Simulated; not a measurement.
Computed with an electronic-structure code (plane waves, PAW, 420 eV cutoff): PBE, scalar-relativistic, no spin polarisation, Γ-centred 12×12×8 mesh, 0.05 eV Gaussian smearing; PAW files: the program's generated set soft_2.

A crystal of composition XB2, relaxed at this level of theory, gives this pattern between 10° and 80°.

Cu Kα1 powder pattern (kinematic, no thermal factors).
2θ (°) (relative intensity): 17.80 (64), 31.71 (57), 36.05 (19), 36.60 (100), 48.76 (35), 55.31 (4), 56.48 (15), 59.72 (17), 65.17 (18), 66.24 (7), 68.86 (17), 69.21 (15), 76.46 (2), 77.80 (9)

**Question.** Which lattice and cell does the pattern come from?

**Answer.** Hexagonal, space group P6/mmm (No. 191), a = 3.256 Å, b = 3.256 Å, c = 4.979 Å, α = 90.00°, β = 90.00°, γ = 120.00°. The line positions fix the lattice at most, not the space group, and lines under 1 % of the strongest aren't listed; this is the group of the computed cell.

A compound XB2 has these computed properties.

```yaml
Band_gap: zero (metallic)
Density_of_states_at_the_Fermi_level: 0.51 states/(eV·atom)
Bader_charges: X 0.90; B -0.45 e
Formation_energy_from_the_elements_0_K_uncorrected: 0.36 eV/atom (unstable against the elements)
Bulk_modulus_Birch–Murnaghan: 96 GPa
Pressure_derivative_B0′: 4.5
```

Sites: X on 1a, B on 2d.

**Question.** Which element is X?
A. La
B. Cs
C. Ce
D. Ba

**Answer.** D. X is Ba, so the compound is BaB2.

This is a trial structure made by placing the elements on a prototype's sites, so it needn't be the stable form.

Spin–orbit coupling, which matters for such heavy elements, is left out.

Wall-clock times with 3 atoms in the input, where recorded: PBE fixed-volume relaxation (7 runs), 16 to 41 s each; PBE single point, 63 s. They ran on 2 threads (processor not recorded). Launch command: `dft run input.yaml --threads 2 --pin off --max-ram 2662MiB --backend cpu --events-out ev --progress --plain --runs-dir out`. The times give a sense of scale, and aren't a controlled comparison. The program was a development build.
